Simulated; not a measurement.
Molecular dynamics on a 1×1×1 supercell (4 atoms) of Ga₂AsP (ordering on zincblende), relaxed with r2SCAN. Forces come from r2SCAN in a plane-wave code: a Langevin thermostat at fixed volume, 300 K, steps of 1 fs. Classical nuclei, no spin polarisation; a few dozen steps show the first response, not equilibrium. The structure comes from a prototype and may be hypothetical.

```yaml
crystal:
  lattice:
    - [1.9649260703, 1.1344505956, 6.4199613415]
    - [-1.9649260703, 1.1344505956, 6.4199613415]
    - [0.0, -2.2689011913, 6.4199613415]
  atoms:
    - { symbol: P, position: [-5.05146e-05, -5.05146e-05, -5.05146e-05] }
    - { symbol: As, position: [0.5001237222, 0.5001237222, 0.5001237222] }
    - { symbol: Ga, position: [0.6273892173, 0.6273892173, 0.6273892173] }
    - { symbol: Ga, position: [0.1225375751, 0.1225375751, 0.1225375751] }
kpoints:
  mp_grid: { grid: [4, 4, 4] }
hamiltonian:
  xc: r2scan
scf:
  occupations: { method: fermi_dirac, width: 0.026 }
md:
  ensemble: nvt_langevin
  temperature: 300
  timestep: 1.0
  n_steps: 30
  initial_velocities: maxwell_boltzmann
  seed: 8737
```

Command: `dft run input.yaml --threads 4 --pin off --max-ram 3686MiB --backend cpu --events-out ev --progress --plain --runs-dir out`. It took 120 s on 4 threads of Arm Neoverse V1, with other jobs on the host; peak host memory 0.62 GiB.

```tsv
step	t (fs)	T (K)	free energy F from step 0 (meV/atom)	kinetic energy (meV/atom)	largest force (eV/Å)
0	0	225	0.0	29.1	0.02
1	1	217	0.1	28.0	0.06
2	2	233	0.3	30.1	0.13
3	3	229	0.8	29.6	0.20
4	4	223	1.4	28.9	0.27
5	5	259	2.2	33.5	0.34
6	6	264	3.3	34.1	0.42
7	7	247	4.4	31.9	0.49
8	8	215	5.6	27.8	0.56
9	9	217	6.9	28.0	0.63
10	10	257	8.4	33.2	0.71
11	11	260	10.1	33.5	0.79
12	12	213	11.8	27.5	0.86
13	13	223	13.6	28.9	0.93
14	14	179	15.2	23.2	0.99
15	15	177	16.9	22.9	1.05
16	16	166	18.5	21.5	1.11
17	17	174	20.2	22.5	1.17
18	18	168	21.9	21.7	1.22
19	19	157	23.6	20.3	1.27
20	20	104	25.0	13.4	1.31
21	21	76	26.1	9.9	1.34
22	22	93	26.9	12.0	1.37
23	23	107	27.7	13.9	1.39
24	24	101	28.3	13.1	1.41
25	25	108	28.8	14.0	1.43
26	26	111	29.4	14.4	1.44
27	27	79	29.9	10.2	1.46
28	28	93	30.3	12.0	1.47
29	29	112	30.6	14.5	1.48
30	30	97	30.8	12.6	1.48
```

The temperature starts at 225 K, is lowest at step 21 (76 K, 21 fs) and ends at 97 K. The thermostat hasn't had time to restore it. The atoms start on their lattice sites with kinetic energy alone, so much of it first passes into potential energy. The first value is 3/4 of the setting, since velocities are drawn without the motion of the centre of mass and T is counted over all atoms. By the last step the atoms have moved 0.06 Å in the root mean square, the drift of the whole cell taken out, 0.09 Å at most.

Positions (Å) and forces (eV/Å) at step 30:
```
P    0.010  -0.027   0.033     0.324   0.144  -0.461
As  -0.080   0.018   9.671     1.295  -0.545  -0.265
Ga   0.051  -0.010  12.100    -0.400  -0.110   0.051
Ga   0.045  -0.024   2.332    -1.219   0.510   0.674
```
